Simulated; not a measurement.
# What a change of settings does to a run on CdO

The cell was built from the zincblende type and relaxed in the same program; it needn't be a known or the stable phase. The listed cell was then made from it by scaling, straining or moving an atom.

First run: DFT, PBE, PAW with the program's default frozen-core files, scalar-relativistic.

Command: `dft run input.yaml --threads 1 --pin off --max-ram 2048MiB --backend cpu --events-out ev --progress --plain --runs-dir out` The run took 5.6 s on 1 thread of Arm Neoverse V2 (shared host), peak memory 0.37 GiB.

```yaml
crystal:
  lattice:
    - [0.0, 2.5455081624, 2.5455081624]
    - [2.5455081624, 0.0, 2.5455081624]
    - [2.5455081624, 2.5455081624, 0.0]
  atoms:
    - { symbol: Cd, position: [0.0, 0.0, 0.0] }
    - { symbol: O, position: [0.25, 0.25, 0.25] }
kpoints:
  mp_grid: { grid: [13, 13, 13] }
scf:
  occupations: { method: fermi_dirac, width: 0.05 }
hamiltonian:
  xc: pbe
  pseudopotentials: { kind: paw }
output:
  forces: true
  stress: true
  eigenvalues: true
  efg: { contact_densities: true }
  write_density: true
  write_potential: true
  elf: true
  volumetric_format: npy
```

Result: converged; pressure 2.50 GPa; no gap on the k mesh; 7 SCF iterations.

The input is then changed:

```diff
@@ -10,8 +10,9 @@
   mp_grid: { grid: [13, 13, 13] }
 scf:
-  occupations: { method: fermi_dirac, width: 0.05 }
+  occupations: { method: tetrahedron }
+  initial_density: { chi_scale: 0.0 }
 hamiltonian:
   xc: pbe
-  pseudopotentials: { kind: paw }
+  pseudopotentials: { kind: paw_fr }
 output:
   forces: true
@@ -19,7 +20,6 @@
   eigenvalues: true
   efg: { contact_densities: true }
-  write_density: true
-  write_potential: true
-  elf: true
-  volumetric_format: npy
+magnetization:
+  noncollinear: true
+  spin_orbit: true
```

Task: What does the second run give?

Result: It converged; pressure 2.43 GPa; gap on the k mesh 0.05 eV (the mesh can miss the band edges); 8 SCF iterations.
